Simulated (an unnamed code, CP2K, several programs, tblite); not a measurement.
Energy against volume for an ordered 4-atom cell of B2SbN on the zincblende lattice (P-4m2), at fixed shape and fractional coordinates, computed by several methods (PBE and r2SCAN, where shown, with plane waves in the unnamed code); the cell shown is that of r2SCAN. With free coordinates or axes held, a curve is too stiff, and on another method's shape its minimum isn't the method's own volume. The symmetry is P-4m2 (No. 115, tetragonal); a = 3.156 Å, c = 4.602 Å in the conventional setting, 11.46 Å³ an atom. Around N lie 4 B at 1.78 Å; around B lie 2 N at 1.78 Å and 2 Sb at 2.17 Å; around Sb lie 4 B at 2.17 Å and 4 Sb at 3.16 Å. The calculation is spin-unpolarised, and the structure need not be a phase that has been made. Energies count from each curve's lowest point; fits are third-order Birch-Murnaghan.

```cif
data_structure
_symmetry_space_group_name_H-M 'P-4m2'
_symmetry_Int_Tables_number 115
_cell_length_a 3.1563
_cell_length_b 3.1563
_cell_length_c 4.6016
_cell_angle_alpha 90.000
_cell_angle_beta 90.000
_cell_angle_gamma 90.000
_cell_volume 45.84
loop_
_atom_site_label
_atom_site_type_symbol
_atom_site_symmetry_multiplicity
_atom_site_Wyckoff_symbol
_atom_site_fract_x
_atom_site_fract_y
_atom_site_fract_z
_atom_site_occupancy
N1 N 1 a 0.00000 0.00000 0.00000 1
B1 B 2 g 0.00000 0.50000 0.82266 1
Sb1 Sb 1 c 0.50000 0.50000 0.50000 1
```

light PBE (260 eV and a coarse mesh), on the shape of the cell shown:
```tsv
V (Å³/atom)	E (meV/atom)
10.544	69.78
11.002	18.64
11.461	4.73
11.919	0.00
12.378	29.74
12.836	52.14
```
The points scatter about the fit by more than 0.3 meV an atom, since at so low a cutoff the number of plane waves jumps with the volume, so no fit is quoted.

r2SCAN, on the shape of its own relaxed cell:
```
V (Å³/atom)  E (meV/atom)
     10.773         24.94
     11.117          6.02
     11.461          0.00
     11.805          4.89
     12.148         18.86
```
V₀ = 11.47 Å³ an atom and B₀ = 168 GPa.

PBE/SZV (CP2K), on the shape of the cell shown:
```tsv
V (Å³/atom)	E (meV/atom)
10.085	200.24
10.773	71.30
11.461	10.35
12.148	0.00
12.836	27.37
```
V₀ = 11.97 Å³ an atom and B₀ = 164 GPa.

Task: GFN1-xTB (tblite), on the shape of the cell shown, as a cluster of 72 atoms at the zone centre, gives

| V (Å³/atom) | E (meV/atom) |
| --- | --- |
| 10.085 | 136.57 |
| 10.773 | 37.94 |
| 11.461 | 0.00 |
| 12.148 | 12.46 |
| 12.836 | 63.63 |

What equilibrium volume and bulk modulus follow?

Result: V₀ = 11.62 Å³ an atom and B₀ = 184 GPa.

PBE/DZVP (CP2K), on the shape of the cell shown:
```tsv
V (Å³/atom)	E (meV/atom)
10.085	140.12
10.773	39.85
11.461	0.00
12.148	4.34
12.836	41.62
```
V₀ = 11.72 Å³ an atom and B₀ = 156 GPa.

Wall-clock times, where recorded: PBE single point in the unnamed code (6 runs, 4 atoms), 0.81 to 1.1 s each on 2 threads; r2SCAN single point in the unnamed code (5 runs, 4 atoms), 5.3 to 6.2 s each on 2 threads. They ran on Arm Neoverse N1. The hosts were shared, and the unnamed code was a development build.
